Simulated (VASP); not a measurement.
# RbBr: kinetic-energy density

RbBr, Fm-3m (no. 225), 2 atoms in the cell. PBE; PAW potentials Rb_sv, Br (PBE set).

## Input

INCAR:
```
SYSTEM = RbBr
PREC     = Accurate       ! precision mode
ENCUT    = 520            ! plane-wave cutoff, eV
EDIFF    = 1E-7           ! SCF threshold, eV
ISMEAR   = 0              ! smearing method
SIGMA    = 0.02           ! smearing width, eV
LREAL    = .FALSE.        ! projectors in reciprocal space
LASPH    = .TRUE.         ! aspherical terms in the spheres
ALGO     = Normal         ! electronic algorithm
NELM     = 100            ! most SCF steps
ISIF     = 2              ! what is computed and relaxed
LWAVE    = .FALSE.        ! write WAVECAR
LCHARG   = .TRUE.         ! write CHGCAR
LTAU     = .TRUE.        
```

KPOINTS:
```
k-points
0
Gamma
  6 6 6
```

POSCAR:
```
RbBr
1.0
    0.0000000000      3.4270000000      3.4270000000
    3.4270000000      0.0000000000      3.4270000000
    3.4270000000      3.4270000000      0.0000000000
Rb Br
1 1
Direct
    0.0000000000      0.0000000000      0.0000000000
    0.5000000000      0.5000000000      0.5000000000
```

Commands:
```
cat potpaw_PBE.64/Rb_sv/POTCAR potpaw_PBE.64/Br/POTCAR > POTCAR
mpirun -np 1 vasp_std > vasp.out
```

## Result

- Kinetic energy of the pseudo orbitals (eV): 334.35

VASP 6.6.1 took 11 s on 1 core (Intel Xeon Platinum 8488C (Sapphire Rapids)), a shared host.
